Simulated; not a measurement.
**KCl (element-swapped structure): how the settings move a relaxation**

Aim: see which settings change the result for KCl (element-swapped structure), by how much, and at what cost.

Program: an electronic-structure code. Level of theory: reference: DFT PBE, plane waves, PAW, scalar-relativistic, no spin polarisation. These are calculated values, not measurements.

## (1) Starting point

The structure is cubic, space group Pm-3m (No. 221). Conventional cell: a = 4.874 Å, b = 4.874 Å, c = 4.874 Å, α = 90.00°, β = 90.00°, γ = 90.00°. K (site symmetry m-3m) is surrounded by 8 Cl at 4.22 Å. Cl (site symmetry m-3m) is surrounded by 8 K at 4.22 Å.

As a file:

```
K Cl
1.0
     4.87359    0.00000    0.00000
     0.00000    4.87359    0.00000
     0.00000    0.00000    4.87359
K Cl
1 1
Direct
  0.00000 0.00000 0.00000
  0.50000 0.50000 0.50000
```

## (2) Reference

File input.yaml:

```yaml
crystal:
  lattice:
    - [4.873594, 0.0, 0.0]
    - [0.0, 4.873594, 0.0]
    - [0.0, 0.0, 4.873594]
  atoms:
    - { symbol: K, position: [0.0, 0.0, 0.0] }
    - { symbol: Cl, position: [0.5, 0.5, 0.5] }
  symmetry: { tolerance: 0.0003 }
kpoints:
  mp_grid: { grid: [4, 4, 4], shift: [0, 0, 0] }
magnetization:
  spin_polarized: false
scf:
  occupations: { method: fermi_dirac, width: 0.0415 }
hamiltonian:
  pseudopotentials: { kind: paw }
  xc: pbe
basis:
  ecutwfc: 420
output:
  forces: true
  stress: true
  eigenvalues: true
relax:
  max_steps: 40
  cell: {}
```

The run is started by

```
> dft run input.yaml --threads 1 --pin off --max-ram 2560MiB --backend cpu --events-out ev --progress --plain --runs-dir out
```

## (3) Changed: occupations.method cold, occupations.width 0.005, n_extra_bands 1

input.yaml, as its differences from that of step 2:

```diff
@@ -14,3 +14,4 @@
 scf:
-  occupations: { method: fermi_dirac, width: 0.0415 }
+  occupations: { method: cold, width: 0.005 }
+  n_extra_bands: 1
 hamiltonian:
```

## (4) Variant: preconditioner kerker

input.yaml, as its differences from that of step 2:

```diff
@@ -15,2 +15,3 @@
   occupations: { method: fermi_dirac, width: 0.0415 }
+  mixing: { preconditioner: kerker }
 hamiltonian:
```

## (5) Variant: occupations.method tetrahedron, ecutwfc 350 eV, width left out

input.yaml, as its differences from that of step 2:

```diff
@@ -14,3 +14,3 @@
 scf:
-  occupations: { method: fermi_dirac, width: 0.0415 }
+  occupations: { method: tetrahedron }
 hamiltonian:
@@ -19,3 +19,3 @@
 basis:
-  ecutwfc: 420
+  ecutwfc: "350 eV"
 output:
```

## (6) Variant: scf.algorithm density_mixing

input.yaml, as its differences from that of step 2:

```diff
@@ -15,2 +15,3 @@
   occupations: { method: fermi_dirac, width: 0.0415 }
+  algorithm: density_mixing
 hamiltonian:
@@ -24,2 +25,6 @@
   eigenvalues: true
+  write_density: true
+  write_potential: true
+  elf: true
+  volumetric_format: npy
 relax:
```

Before running it: what results should come out? Wanted: for each run, ending; energy change; pressure; gap; force.

**Answer**, as computed:

| run | ending | energy change | pressure (GPa) | gap (eV) | force (eV/Å) | cycles | time |
| --- | --- | --- | --- | --- | --- | --- | --- |
| reference | converged | 0 | 0.0 | 4.80 | 0.00 | 46 | 4.2 s |
| 1: occupations.method cold, occupations.width 0.005, n_extra_bands 1 | converged | 0.0 meV/atom (σ→0) | 0.0 | 4.80 | 0.00 | 46 | 4.1 s |
| 2: preconditioner kerker | converged | 0.0 meV/atom | 0.0 | 4.80 | 0.00 | 48 | 4.5 s |
| 3: occupations.method tetrahedron, ecutwfc 350 eV, width left out | converged | +0.7 meV/atom (σ→0) | 0.0 | 4.80 | 0.00 | 73 | 3.5 s |
| 4: scf.algorithm density_mixing | converged | 0.0 meV/atom | 0.0 | 4.80 | 0.00 | 46 | 4.5 s |

Times don't compare one to one where runs were asked for different outputs or read a saved state (see the inputs); cycles may leave out searches for a lower state.

**Reading.** Run 3 ran under the cutoff that the potentials recommend, as the log warns, so basis error is mixed into its values.

The gaps are Kohn-Sham values of a semilocal functional, not quasiparticle or optical gaps. Such gaps usually fall short of the measured ones.

Run times: 5 timed runs behind this (inputs of 2 atoms) took 3.5 to 4.5 s of wall time each (median 4.2 s), on one thread of AMD EPYC 9R45 (Zen 5). The hosts were shared with other jobs. The program was a development build.
